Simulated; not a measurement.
Calculated ⁵⁷Fe Mössbauer parameters for LiFePO₄

Cell: a refined structure from the COD, ions relaxed with PBE at fixed cell.

```
CELL_PARAMETERS angstrom
10.32440 0.00000 0.00000
0.00000 6.00640 0.00000
0.00000 0.00000 4.69010
ATOMIC_POSITIONS crystal
Li 0.00000 0.00000 0.00000
Li 0.50000 0.00000 0.50000
Li 0.50000 0.50000 0.50000
Li 0.00000 0.50000 0.00000
Fe 0.28177 0.25000 0.97441
Fe 0.21823 0.75000 0.47441
Fe 0.78177 0.25000 0.52559
Fe 0.71823 0.75000 0.02559
P 0.09432 0.25000 0.41993
P 0.40568 0.75000 0.91993
P 0.59432 0.25000 0.08007
P 0.90568 0.75000 0.58007
O 0.09442 0.25000 0.74717
O 0.40558 0.75000 0.24717
O 0.59442 0.25000 0.75283
O 0.90558 0.75000 0.25283
O 0.45582 0.25000 0.21057
O 0.04418 0.75000 0.71057
O 0.95582 0.25000 0.28943
O 0.54418 0.75000 0.78943
O 0.16633 0.04427 0.28585
O 0.33367 0.95573 0.78585
O 0.66633 0.45573 0.21415
O 0.83367 0.54427 0.71415
O 0.83367 0.95573 0.71415
O 0.66633 0.04427 0.21415
O 0.33367 0.54427 0.78585
O 0.16633 0.45573 0.28585
```

Sites (sets of like atoms) are named by element and the number of their first atom in this list.

Method: Kohn–Sham DFT, PBE, plane waves and PAW, scalar-relativistic, collinear spin, 420 eV cutoff, Γ-centred 3×4×5 k-points, Fermi–Dirac smearing 0.02 eV. Start moments as typed (μB): 0 0 0 0 4 4 -4 -4 0 0 0 0 0 0 0 0 0 0 0 0 0 0 0 0 0 0 0 0 by atom.

Isomer shifts (against α-Fe) follow from the electron density at the nucleus, δ = α(ρ − ρ₀), with α = -0.366 mm s⁻¹ a₀³ and ρ₀ = 14904.00 a₀⁻³ from a line fitted to 10 measured compounds at this level of theory (rms miss 0.11 mm/s). ΔE_Q = ½eQV_zz(1 + η²/3)^½ with Q = 0.160 b for the 14.4 keV state. B_c is the Fermi-contact field along the atom's own moment; orbital and dipolar fields are not included.

(1) Where do the absorption lines lie when the magnetic splitting is averaged out (above the ordering temperature, with the gradients of this state)?

(2) And the six lines of Fe from the contact field alone, leaving the quadrupole term aside?

Results:

(1) Fe (4 atoms a cell): δ = 1.31, |ΔE_Q| = 2.48 mm/s, a doublet at 0.07 and 2.55 mm/s.

(2) With |B_c| = 29.4 T and nuclear moments 0.090604 and -0.15532 μN the lines lie at -3.43, -1.43, 0.56, 2.06, 4.06, 6.06 mm/s, in the ratio 3:2:1:1:2:3 for a powder.

Runs of this kind can end above the lowest electronic state. With these PAW files V_zz is typically within 2 to 3 % of all-electron values, but misses above 10 % occur on Fe. With a gap of 0.4 eV on this mesh, the gradients can still move by some per cent as the k-mesh gets denser. The magnetic order is the one that the run reached from its start moments, not necessarily the measured one; the program found signs of a lower order. Semilocal functionals underestimate the core's spin polarisation, so contact fields of ionic iron come out too small in magnitude.

The run took 52 s of wall time (3.3 min of CPU time) and 1.8 GiB at its peak, on 4 threads of Intel Xeon 6975P-C (Granite Rapids) (x86_64; 48 cores open to the job, memory cap 10.0 GiB, no GPU), a shared host with a load of 0.3 a core.
